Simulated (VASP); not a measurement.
# CuO (F-43m) in VASP: notebook

The runs below take CuO through relaxation of cell and atoms, relaxation of the atoms, single point, with r2SCAN+rVV10, r2SCAN.

Everything below comes from runs of VASP 6.6.1. Logs are shortened: lines on timing, memory, paths and dates and some standing lists are left out, and cuts for length are marked.

**1. The structure**

Symmetry: F-43m, No. 216, cubic system. Conventional cell: a = 4.655 Å, b = 4.655 Å, c = 4.655 Å, α = 90.00°, β = 90.00°, γ = 90.00°. Around Cu (site symmetry -43m) lie 4 O at 2.02 Å. O (site symmetry -43m) has 4 Cu at 2.02 Å as nearest neighbours.

Measurements of this composition are mostly on another form, of space group No. 15.

**2. Relaxation of cell and atoms, r2SCAN+rVV10**

File INCAR:

```
  PREC = Accurate
  ENCUT = 600
  EDIFF = 1E-6
  ISMEAR = 0
  SIGMA = 0.05
  LREAL = False
  LASPH = True
  NELM = 80
  ALGO = Normal
  ISIF = 3
  LWAVE = False
  LCHARG = False
  METAGGA = R2SCAN
  LMIXTAU = True
  LUSE_VDW = True
  IVDW_NL = 2
  BPARAM = 11.95
  CPARAM = 0.0093
  IBRION = 2
  NSW = 40
  EDIFFG = -0.01
```

File KPOINTS:

```
Automatic mesh
0
Gamma
  10 10 10
```

File POSCAR:

```
CuO
1.0
    0.0000000000      2.3272527300      2.3272527300
    2.3272527300      0.0000000000      2.3272527300
    2.3272527300      2.3272527300      0.0000000000
Cu O
1 1
Direct
    0.0000000000      0.0000000000      0.0000000000
    0.2500000000      0.2500000000      0.2500000000
```

Potentials or basis: VASP PAW PBE potentials, release 64 (Cu, O).

Run with:

```bash
$ cat potpaw_PBE.64/Cu/POTCAR potpaw_PBE.64/O/POTCAR > POTCAR
$ mpirun -np 1 vasp_std > vasp.out
```

OUTCAR:

```text
PREC = Accurate
   ENCUT = 600
   EDIFF = 1E-6
   ISMEAR = 0
   LREAL = False
   LASPH = True
   NELM = 80
   ISIF = 3
   METAGGA = R2SCAN
   IVDW_NL = 2
   BPARAM = 11.95
   IBRION = 2
   NSW = 40
   EDIFFG = -0.01

 ion  position               nearest neighbor table
   1  0.000  0.000  0.000-   2 2.02   2 2.02   2 2.02   2 2.02
   2  0.250  0.250  0.250-   1 2.02   1 2.02   1 2.02   1 2.02

  LATTYP: Found a face centered cubic cell.
 ALAT       =     4.6545054600

  Lattice vectors:

 A1 = (   0.0000000000,   2.3272527300,   2.3272527300)
 A2 = (   2.3272527300,   0.0000000000,   2.3272527300)
 A3 = (   2.3272527300,   2.3272527300,   0.0000000000)

Analysis of symmetry for initial positions (statically):
=====================================================================
 Subroutine PRICEL returns:
 Original cell was already a primitive cell.

 Routine SETGRP: Setting up the symmetry group for a
 face centered cubic supercell.

 Subroutine GETGRP returns: Found 24 space group operations
 (whereof 24 operations were pure point group operations)
 out of a pool of 48 trial point group operations.

The static configuration has the point symmetry T_d .

Analysis of symmetry for dynamics (positions and initial velocities):
=====================================================================
 Subroutine PRICEL returns:
 Original cell was already a primitive cell.

 Routine SETGRP: Setting up the symmetry group for a
 face centered cubic supercell.

 Subroutine GETGRP returns: Found 24 space group operations
 (whereof 24 operations were pure point group operations)
 out of a pool of 48 trial point group operations.

The dynamic configuration has the point symmetry T_d .

 Subroutine INISYM returns: Found 24 space group operations
 (whereof 24 operations are pure point group operations),
 and found     1 'primitive' translations

----------------------------------------------------------------------------------------

                                     Primitive cell

  volume of cell :      25.2093

  direct lattice vectors                    reciprocal lattice vectors
     0.000000000  2.327252730  2.327252730    -0.214845596  0.214845596  0.214845596
     2.327252730  0.000000000  2.327252730     0.214845596 -0.214845596  0.214845596
     2.327252730  2.327252730  0.000000000     0.214845596  0.214845596 -0.214845596

  length of vectors
     3.291232374  3.291232374  3.291232374     0.372123488  0.372123488  0.372123488

  position of ions in fractional coordinates (direct lattice)
     0.000000000  0.000000000  0.000000000
     0.250000000  0.250000000  0.250000000

  ion indices of the primitive-cell ions
   primitive index   ion index
                 1           1
                 2           2

----------------------------------------------------------------------------------------

 KPOINTS: Automatic mesh

Automatic generation of k-mesh.
 Grid dimensions read from file:
 generate k-points for:   10   10   10

 Generating k-lattice:

  Cartesian coordinates                     Fractional coordinates (reciprocal lattice)
    -0.021484560  0.021484560  0.021484560     0.100000000  0.000000000  0.000000000
     0.021484560 -0.021484560  0.021484560     0.000000000  0.100000000  0.000000000
     0.021484560  0.021484560 -0.021484560     0.000000000  0.000000000  0.100000000

  Length of vectors
     0.037212349  0.037212349  0.037212349

  Shift w.r.t. Gamma in fractional coordinates (k-lattice)
     0.000000000  0.000000000  0.000000000

 Subroutine IBZKPT returns following result:
 ===========================================

 Found     47 irreducible k-points:

 Following reciprocal coordinates:
            Coordinates               Weight
  0.000000  0.000000  0.000000      1.000000
  0.100000  0.000000  0.000000      8.000000
  0.200000  0.000000  0.000000      8.000000
  0.300000  0.000000  0.000000      8.000000
  0.400000  0.000000  0.000000      8.000000
  0.500000  0.000000  0.000000      4.000000
[... 16 lines left out ...]
  0.300000  0.300000  0.000000      6.000000
  0.400000  0.300000  0.000000     24.000000
 [... further k-points ...]
   k-points           NKPTS =     47   k-points in BZ     NKDIM =     47   number of bands    NBANDS=     12
   number of dos      NEDOS =    301   number of ions     NIONS =      2
   total plane-waves  NPLWV =  21952
   dimension x,y,z NGX =    28 NGY =   28 NGZ =   28
   dimension x,y,z NGXF=    56 NGYF=   56 NGZF=   56
   ions per type =               1   1
   NGX,Y,Z   is equivalent  to a cutoff of  14.14, 14.14, 14.14 a.u.
   NGXF,Y,Z  is equivalent  to a cutoff of  28.29, 28.29, 28.29 a.u.
 SYSTEM =  unknown system
   PREC   = accura    normal or accurate (medium, high low for compatibility)
   ISTART =      0    job   : 0-new  1-cont  2-samecut
   ICHARG =      2    charge: 1-file 2-atom 10-const
   ISPIN  =      1    spin polarized calculation?
   LNONCOLLINEAR =      F non collinear calculations
   LSORBIT =      F    spin-orbit coupling
   LASPH  =      T    aspherical Exc in radial PAW
   ENCUT  =  600.0 eV  44.10 Ry    6.64 a.u.   6.57  6.57  6.57*2*pi/ulx,y,z
   NELM   =     80;   NELMIN=  2; NELMDL= -5     # of ELM steps
   EDIFF  = 0.1E-05   stopping-criterion for ELM
   LREAL  =      F    real-space projection
   EDIFFG = -.1E-01   stopping-criterion for IOM
   NSW    =     40    number of steps for IOM
   IBRION =      2    ionic relax: 0-MD 1-quasi-New 2-CG
   NFREE  =      1    steps in history (QN), initial steepest desc. (CG)
   ISIF   =      3    stress and relaxation
   ISYM   =      2    0-nonsym 1-usesym 2-fastsym
   POTIM  = 0.5000    time-step for ionic-motion
   TEBEG  =    0.0;   TEEND  =   0.0 temperature during run
   PSTRESS=    0.0 pullay stress
   NELECT =      17.0000    total number of electrons
   NUPDOWN=      -1.0000    fix difference up-down
   EMIN   =  10.00;   EMAX   =-10.00  energy-range for DOS
   EFERMI =   0.00;   METHOD = LEGACY
   ISMEAR =     0;   SIGMA  =   0.05  broadening in eV -4-tet -1-fermi 0-gaus
   EFERMI_NEDOS =   21; number of points for ismear=-14 and -15
   IALGO  =     38    algorithm
   IMIX   =      4    mixing-type and parameters
     AMIX     =   0.40;   BMIX     =  1.00
     AMIX_MAG =   1.60;   BMIX_MAG =  1.00
  volume/ion in A,a.u.               =      12.60        85.06
  Fermi-wavevector in a.u.,A,eV,Ry     =   1.435614  2.712916 28.041426  2.060987
  Thomas-Fermi vector in A             =   2.554893
   LORBIT       =      0    0 simple, 1 ext, 2 COOP (PROOUT), +10 PAW based schemes
   METAGGA = R2SCAN    functional components
   LHFCALC =     F    Hartree Fock is set to
   AEXX    =    0.0000 exact exchange contribution
   IVDW_NL    =     2    kernel type
   BPARAM     =11.9500
   IVDW    =     0    specifies the selected vdW correction
   LEPSILON=     F    determine dielectric tensor
   LRPA    =     F    only Hartree local field effects (RPA)
 conjugate gradient relaxation of ions
 non-spin polarized calculation
 Gauss-broadening in eV      SIGMA  =   0.05
  energy-cutoff  :      600.00
  volume of cell :       25.21
 maximum number of plane-waves:       869
 NGX is ok and might be reduce to    28

--------------------------------------- Ionic step        1  -------------------------------------------

 number of electron      16.9999992 magnetization

 Free energy of the ion-electron system (eV)
  ---------------------------------------------------
  ext. energy  EPLUGINS =         0.00000000
  ---------------------------------------------------
  free energy    TOTEN  =       -17.22070461 eV

  energy without entropy =      -17.21636990  energy(sigma->0) =      -17.21853725

 E-fermi :   2.7547     XC(G=0): -11.2933

 val. band max:        2.7481371677   @ k =  -0.1000   0.1000   0.0000
 cond. band min:       2.7565122262   @ k =   0.3000   0.2000   0.1000
 fundamental gap:      0.0083750585
 Fermi energy:         2.7546612187

 k-point     1 :       0.0000    0.0000    0.0000
  band No.  band energies     occupation
      1     -16.5864      2.00000
      2      -1.7395      2.00000
      3      -1.7394      2.00000
      4      -1.7394      2.00000
      5       0.8482      2.00000
      6       0.8482      2.00000
      7       3.5029      0.00000
      8       3.5030      0.00000
      9       3.5030      0.00000
     10       3.9534      0.00000
     11      17.3459      0.00000
     12      17.3459      0.00000

 k-point     2 :       0.1000    0.0000    0.0000
  band No.  band energies     occupation
      1     -16.5393      2.00000
      2      -1.8822      2.00000
      3      -1.7120      2.00000
      4      -1.7120      2.00000
      5       0.8412      2.00000
      6       0.8412      2.00000
      7       3.0480      0.00000
      8       3.4430      0.00000
      9       3.4430      0.00000
     10       4.6087      0.00000
     11      16.4080      0.00000
     12      17.4230      0.00000
[... 388 lines left out ...]
 POSITION                                       TOTAL-FORCE (eV/Angst)
 -----------------------------------------------------------------------------------
      2.18756      0.00000      2.18756        -0.000000     -0.000000      0.000000
      1.09378      1.09378      1.09378         0.000000      0.000000      0.000000
 -----------------------------------------------------------------------------------
    total drift:                               -0.000018     -0.000018     -0.000018

  FREE ENERGIE OF THE ION-ELECTRON SYSTEM (eV)
  ---------------------------------------------------
  free  energy   TOTEN  =       -17.3605368033 eV

  energy  without entropy=      -17.3574148679  energy(sigma->0) =      -17.35897584

--------------------------------------- Ionic step        3  -------------------------------------------

 number of electron      16.9999996 magnetization

 Free energy of the ion-electron system (eV)
  ---------------------------------------------------
  ext. energy  EPLUGINS =         0.00000000
  ---------------------------------------------------
  free energy    TOTEN  =       -17.39479907 eV

  energy without entropy =      -17.39135367  energy(sigma->0) =      -17.39307637

 E-fermi :   4.2555     XC(G=0): -12.0642

 val. band max:        4.2425542787   @ k =   0.2000   0.2000   0.0000
 cond. band min:       4.2812355752   @ k =  -0.4000   0.1000   0.0000
 fundamental gap:      0.0386812965
 Fermi energy:         4.2555296428

 k-point     1 :       0.0000    0.0000    0.0000
  band No.  band energies     occupation
      1     -16.0897      2.00000
      2      -1.1150      2.00000
      3      -1.1150      2.00000
      4      -1.1150      2.00000
      5       2.0215      2.00000
      6       2.0215      2.00000
      7       5.1397      0.00000
      8       5.1397      0.00000
      9       5.1397      0.00000
     10       5.6166      0.00000
     11      19.6727      0.00000
     12      19.6727      0.00000

 k-point     2 :       0.1000    0.0000    0.0000
  band No.  band energies     occupation
      1     -16.0270      2.00000
      2      -1.2764      2.00000
      3      -1.0819      2.00000
      4      -1.0818      2.00000
      5       2.0116      2.00000
      6       2.0116      2.00000
      7       4.6550      0.00000
      8       5.0689      0.00000
      9       5.0690      0.00000
     10       6.2991      0.00000
     11      18.6810      0.00000
     12      19.7728      0.00000
[... 352 lines left out ...]
 POSITION                                       TOTAL-FORCE (eV/Angst)
 -----------------------------------------------------------------------------------
      0.00000      0.00000      0.00000         0.000000      0.000000     -0.000000
      1.11364      1.11364      1.11364        -0.000000     -0.000000      0.000000
 -----------------------------------------------------------------------------------
    total drift:                               -0.000003     -0.000003     -0.000003

  FREE ENERGIE OF THE ION-ELECTRON SYSTEM (eV)
  ---------------------------------------------------
  free  energy   TOTEN  =       -17.3947990697 eV

  energy  without entropy=      -17.3913536698  energy(sigma->0) =      -17.39307637

 reached required accuracy - stopping structural energy minimisation
```

Wall time 3.7 min (1 thread of Intel Xeon Platinum 8488C (Sapphire Rapids), shared host); peak memory 0.28 GiB.

What came out:

```yaml
Free_energy: -17.3948 eV
Relaxed_volume: 11.05 Å³/atom
Relaxed_cell: a = 3.150 Å, b = 3.150 Å, c = 3.150 Å, α = 60.00°, β = 60.00°, γ = 60.00°
Space_group_after_relaxing_to_0.05_Å: F-43m (No. 216)
Energy_gained_by_relaxing: 87.0 meV/atom
Ionic_steps: 3
Pressure_after_relaxing: -0.1 GPa
Band_gap_on_the_k_mesh: none (metal or under the smearing width)
```

Step by step:
| step | energy change (eV) | largest force (eV/Å) | pressure (GPa) | volume (Å³) |
| --- | --- | --- | --- | --- |
| 1 | 0.0000 | 0.0000 | -15.82 | 25.21 |
| 2 | -0.1398 | 0.0000 | 9.94 | 20.94 |
| 3 | -0.1741 | 0.0000 | -0.10 | 22.10 |

Final structure:
```
CELL_PARAMETERS angstrom
0.00000 2.22728 2.22728
2.22728 0.00000 2.22728
2.22728 2.22728 0.00000
ATOMIC_POSITIONS crystal
Cu 0.00000 0.00000 0.00000
O 0.25000 0.25000 0.25000
```

Levels at points of the mesh, in eV from the Fermi level:
```
           k point  band 7  band 8  band 9  band 10  band 11  band 12
(0.00, 0.00, 0.00)    0.88    0.88    0.88     1.36    15.42    15.42
(0.50, 0.00, 0.00)   -1.91   -0.02   -0.02     6.82     8.60    14.88
(0.50, 0.50, 0.00)   -1.52   -1.22   -1.22     6.28    11.20    12.05
```

Caveat: the PAW data sets were made with another functional, which shifts forces and pressure a little; an odd number of electrons without spin polarisation forces a metal; a magnetic or distorted state may lie lower; the run has no spin polarisation; semilocal functionals often make such compounds metallic where correlation or magnetic order opens a gap, which also shifts bond lengths. With open d or f shells a metallic result of r2SCAN can be an artefact of self-interaction; +U or a hybrid may open a gap.

(Continued in part 2 of 2.)
